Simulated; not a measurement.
A relaxed cell of SnGe3Te4 is given with its symmetry left out. The cell was found from a structure generator's guess, not taken from experiment.

Computed with an electronic-structure code, DFT PBE, scalar-relativistic, plane waves, PAW. Cutoff 420 eV, Γ-centred mesh, Gaussian smearing, no spin polarisation.

```
Sn Ge Te
1.0
    -3.06099    3.06099    6.11394
     3.06099   -3.06099    6.11394
     3.06099    3.06099   -6.11394
Sn Ge Te
1 3 4
Direct
  0.50000 0.50000 0.00000
  0.25000 0.75000 0.50000
  0.00000 0.00000 0.00000
  0.75000 0.25000 0.50000
  0.00000 0.50000 0.50000
  0.75674 0.75674 0.00000
  0.50000 0.00000 0.50000
  0.24326 0.24326 0.00000
```

Energies over the elements count from the elements' standard structures at the same level, with no fitted energy shifts. The references include grey tin.

Q: Find its symmetry and describe it.

A: I4/mmm (No. 139), with Sn and Ge ordered on rock salt sites. Conventional cell: a = 6.122 Å, c = 12.228 Å. Sn has 6 Te at 3.06–3.14 Å; Ge on a site of symmetry -4m2 is surrounded by 6 Te at 3.06 Å; Ge on a site of symmetry 4/mmm is surrounded by 6 Te at 2.97–3.06 Å; Te on a site of symmetry mmm has 4 Ge at 3.06 Å and 2 Sn at 3.06 Å; 1 more site not described.

Q: What is its formation energy per atom?

A: −0.11 eV/atom. A negative formation energy is needed for stability but isn't enough: competing phases decide.

Q: Is it a metal?

A: There is no gap on the 10×10×10 mesh, but valence and conduction bands meet within 0.015 eV, so at this level it has a zero gap rather than a metal's Fermi surface.

The last run used a 10×10×10 mesh for its 8-atom cell and Gaussian smearing of 0.10 eV. These runs have no spin–orbit coupling, which can matter for Te. The zero gap may come from the functional, which often closes small gaps, or the cell may be a true semimetal. The reference form of Te is held partly by dispersion forces, which this level lacks. A structure relaxed within its symmetry needn't be a true minimum.

Wall-clock times with 8 atoms in the input, where recorded: PBE single point, 2.8 s; PBE cell relaxation, 57 s. They ran on 4 threads of Arm Neoverse V2. Launch command: `dft run input.yaml --threads 4 --pin off --max-ram 8192MiB --backend cpu --events-out ev --progress --plain --runs-dir out`. This isn't a like-for-like benchmark. The hosts were shared, and the program was a development build.
